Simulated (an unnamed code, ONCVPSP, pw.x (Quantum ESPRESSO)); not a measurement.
## Equation-of-state test of one ONCV potential (W (Z = 74))

- Element: W
- Generator: ONCVPSP 4.0.1.1 (patched build)
- Type: optimised norm-conserving Vanderbilt (ONCV)
- Functional: PBEsol
- Relativity: scalar-relativistic
- Frozen core: [Kr] 4d10 4f14
- Valence charge: 14
- Reference configuration: 5s2 5p6 5d4.5 6s1.5
- Partial waves: 5s+6s: rc 1.90 bohr, ncon 4, nbas 7, qcut 5.9 1/bohr, 2 projectors; 5p: rc 1.75 bohr, ncon 4, nbas 7, qcut 8.8 1/bohr, 2 projectors, debl 0.6 Ha; 5d: rc 2.05 bohr, ncon 5, nbas 10, qcut 7.5 1/bohr, 2 projectors, debl 1.9 Ha
- Local potential: polynomial inside 1.10 bohr (lpopt 4, dvloc0 2 Ha)
- Core correction: Teter function fitted to the true core (icmod 2), fcfact 0.65

In the p channel the program set the typed energies aside and used -1.554, 0.250 Ha.

Atomic tests: cutoffs needed: 22 Ha and 27 Ha (the cutoffs (Ha) at which the residual kinetic energy of the hardest occupied pseudo-wave falls to 1 and 0.1 mHa per electron); ghost test: no bound ghost flagged; GHOST(+) flagged for s at 163.6 eV; largest excitation error: -8.6 meV (all-electron minus pseudo) for 5s2 5p6 5d4 6s0, out of 4 test configurations.

Crystal test: fcc W in pw.x 7.5, no spin, 14³ k-points, Fermi–Dirac smearing 0.01 Ry, cutoffs 65/260 Ry. The reference is all-electron LAPW (unnamed code) with the same functional, mesh and smearing; V0 and B0 come from Birch–Murnaghan fits to the pressures at five volumes. Errors are pseudo minus all-electron; Δ is the rms difference of the E(V) curves that follow from these fits, minima aligned, over ±6 % about the mean V0. Mesh and smearing are coarse, so the numbers serve the comparison and aren't converged zero-temperature values; the lattice is a test structure that the element need not adopt.

| V (Å³/atom) | P all-electron (GPa) | P pseudo (GPa) |
| --- | --- | --- |
| 15.195 | 17.15 | 13.07 |
| 15.595 | 8.12 | 4.42 |
| 15.995 | 0.14 | -3.23 |
| 16.395 | -6.90 | -9.98 |
| 16.795 | -13.11 | -15.93 |

All-electron: a0 = 4.000 Å (V0 = 16.00 Å³/atom), B0 = 298.8 GPa.

Pseudopotential: mean pressure error (GPa): -3.41; a0 (Å): 3.985; a0 error (%): -0.38; B0 error (%): +0.3; Δ (meV/atom): 12.0.

Task: At the middle volume, how do free energy and pressure move when the wave cutoff is lowered (ecutrho kept at four times it)?

Result:

| cutoff (Ry) | shift of F (meV/atom) | shift of P (GPa) |
| --- | --- | --- |
| 29 | +1248.6 | -21.51 |
| 39 | +374.1 | -14.30 |
| 52 | +33.0 | -2.46 |

The run at the middle volume (104 k-points, 7 iterations) took about 19 s on one core of a shared host (Neoverse-V1, 32 threads, 247 GiB, load 33).
